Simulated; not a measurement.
What a trial cell of Na2TeC2 relaxes into

The calculation used DFT PBE, scalar-relativistic, plane waves, PAW. Cutoff 420 eV, Γ-centred k mesh, Gaussian smearing, no spin polarisation in the final step.

Na2TeC2 was placed on the sites of a reported Mn2ZnAs2 cell (P-3m1, No. 164), with Te in place of Zn, Na in place of Mn, C in place of As, at a guessed volume.

```
CELL_PARAMETERS angstrom
4.28678 0.00000 0.00000
-2.14339 3.71246 0.00000
0.00000 0.00000 6.87307
ATOMIC_POSITIONS crystal
Na 0.33333 0.66667 0.36944
Na 0.66667 0.33333 0.63056
Te 0.00000 0.00000 0.00000
C 0.33333 0.66667 0.76793
C 0.66667 0.33333 0.23207
```

Cell and atoms relax at zero pressure; the relaxation can't lower the symmetry of the start. After a coarse first stage the cell is made exact in the group found at 0.06 Å.

The zero of energy is the elements' standard structures at the same level; no fitted shifts are applied.

(1) Which crystal results?

(2) What are its volume, energy, density and gap?

## Answers

(1) It keeps P-3m1 (No. 164), but not the shape of the type it started on. Conventional cell: a = 3.379 Å, c = 9.298 Å. Na has 3 C at 2.53 Å; Te has 6 C at 2.30 Å; C is coordinated by 3 Te at 2.30 Å and 3 Na at 2.53 Å.

Space group P-3m1 (No. 164). a = 3.379 Å, b = 3.379 Å, c = 9.298 Å, α = 90.00°, β = 90.00°, γ = 120.00°
```csv
atom,site,symmetry,x,y,z
Na,2d,3m.,0.3333,0.6667,0.3050
Te,1a,-3m.,0.0000,0.0000,0.0000
C,2d,3m.,0.3333,0.6667,0.8687
```

(2) The volume per atom is 18.39 Å³ and the density is 3.57 g/cm³. The energy over the elements is 1.23 eV/atom. The gap on the 12×12×4 mesh is 0 eV (a metal).

The final run used a 12×12×4 mesh on its 5-atom cell and 0.10 eV smearing. The k mesh leaves about 4 meV/atom of noise in metals. Spin–orbit coupling is left out. Symmetry constrained the relaxation, so the result can be a saddle point.

Cost: 3 runs of about 1.6 core-minutes in all, on Arm Neoverse V2 (shared hosts).